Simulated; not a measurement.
Debugging a ranking of structure types by relaxed energy of Be on several prototypes (the Python package of the program (0.2.0)).

`be_prototypes.py`
```python
'''Relaxed energies of Be in several structure types.'''

import csv

import dft as az
import numpy as np
import spglib


def sc(a_site, a):
    return (
        az.Lattice.cubic(a)
        .space_group(221)
        .atom(a_site, (0, 0, 0))
    )


def diamond(first, a):
    return az.Crystal.diamond(first, a=a)


def hcp(A, a):
    return (
        az.Lattice.from_parameters(a, a, 1.633 * a, alpha=90, beta=90, gamma=120)
        .space_group(194)
        .atom(A, (1 / 3, 2 / 3, 0.25))
    )


def compute(name, crystal):
    calc = (
        crystal.calculation()
        .basis(510)
        .functional(az.Functional.PBE)
        .kpoints(0, 4, 4)
        .occupations('fermi_dirac', width=0.05)
        .stress()
        .band_table()
    )
    calc = calc.relax(force_tolerance=0.02, max_steps=30, cell=True)
    return calc.run(threads=1)

def relaxed_twice(name, crystal):
    # the second pass draws mesh and plane waves anew for the relaxed cell
    first = compute(name, crystal)
    again = az.Crystal(lattice=az.Lattice.of(first.lattice.cell_ang))
    for site in first.report['lattice']['sites']:
        again = again.atom(site['symbol'], site['position_frac'])
    return compute(name, again)


def space_group(outcome):
    sites = outcome.report['lattice']['sites']
    kinds = sorted({site['symbol'] for site in sites})
    cell = (outcome.lattice.cell_ang, [site['position_frac'] for site in sites], [kinds.index(site['symbol']) for site in sites])
    return spglib.get_spacegroup(cell, symprec=0.01)


def pressure_gpa(outcome):
    return float(np.trace(outcome.report['stress_gpa']) / 3)


def volume_per_atom(outcome):
    return abs(np.linalg.det(outcome.lattice.cell_ang)) / len(outcome.lattice.sites)


def main() -> None:
    # starting lattice constants are rough guesses; the relaxation finds the rest
    phases = {}
    phases['sc'] = sc('Be', 2.07)
    phases['diamond'] = diamond('Be', 4.38)
    phases['hcp'] = hcp('Be', 2.25)

    done = {}
    for name, crystal in phases.items():
        try:
            done[name] = relaxed_twice(name, crystal)
        except az.NonConvergedError as error:
            print(name, 'did not converge:', str(error)[:120])

    energy = {name: o.report['energy_sigma0_ev'] / len(o.lattice.sites) for name, o in done.items()}
    lowest = min(energy.values())
    rows = [(name, len(o.lattice.sites), 1000 * (energy[name] - lowest), space_group(o), pressure_gpa(o), volume_per_atom(o)) for name, o in done.items()]
    rows.sort(key=lambda row: row[2])
    with open('prototypes.csv', 'w', newline='') as handle:
        writer = csv.writer(handle)
        writer.writerow(['phase', 'atoms', 'dE (meV/atom)', 'space group', 'P (GPa)', 'V (A^3/atom)'])
        writer.writerows([round(v, 4) if isinstance(v, float) else v for v in row] for row in rows)
    print(open('prototypes.csv').read())
    print('lowest in energy:', rows[0][0])


if __name__ == '__main__':
    main()
```

```console
$ python be_prototypes.py
Traceback (most recent call last):
  File "be_prototypes.py", line 94, in <module>
    main()
    ~~~~^^
  File "be_prototypes.py", line 77, in main
    done[name] = relaxed_twice(name, crystal)
                 ~~~~~~~~~~~~~^^^^^^^^^^^^^^^
  File "be_prototypes.py", line 45, in relaxed_twice
    first = compute(name, crystal)
  File "be_prototypes.py", line 41, in compute
    return calc.run(threads=1)
           ~~~~~~~~^^^^^^^^^^^
  ...
dft.RefusalError: invalid value for `kpoints.mp_grid.grid`: each dimension must be in 1..=255
```
(Library frames cut from the traceback.)

Why does it end like this?

The fault: a mesh division is zero. The correction:

```diff
--- before
+++ after
@@ -34,3 +34,3 @@
         .functional(az.Functional.PBE)
-        .kpoints(0, 4, 4)
+        .kpoints(spacing=0.16)
         .occupations('fermi_dirac', width=0.05)
```

After the fix:

`python be_prototypes.py` gives:
```text
phase,atoms,dE (meV/atom),space group,P (GPa),V (A^3/atom)
hcp,2,0.0,P6_3/mmc (194),0.0066,7.9067
sc,1,1004.1766,Pm-3m (221),0.006,10.2712
diamond,2,1635.2947,Fd-3m (227),0.0431,14.679

lowest in energy: hcp
```

What to keep in mind:
- Pressure is positive in compression.
- The cells are built on prototypes, so most aren't the phase found in nature. Rows bear the name of their start, and a relaxation keeps or raises the symmetry. Differences under 10 to 15 meV an atom lie within the error of mesh and functional.
- Finished in 73 s on 1 thread of Arm Neoverse N1 (shared host), peak memory 0.44 GiB.
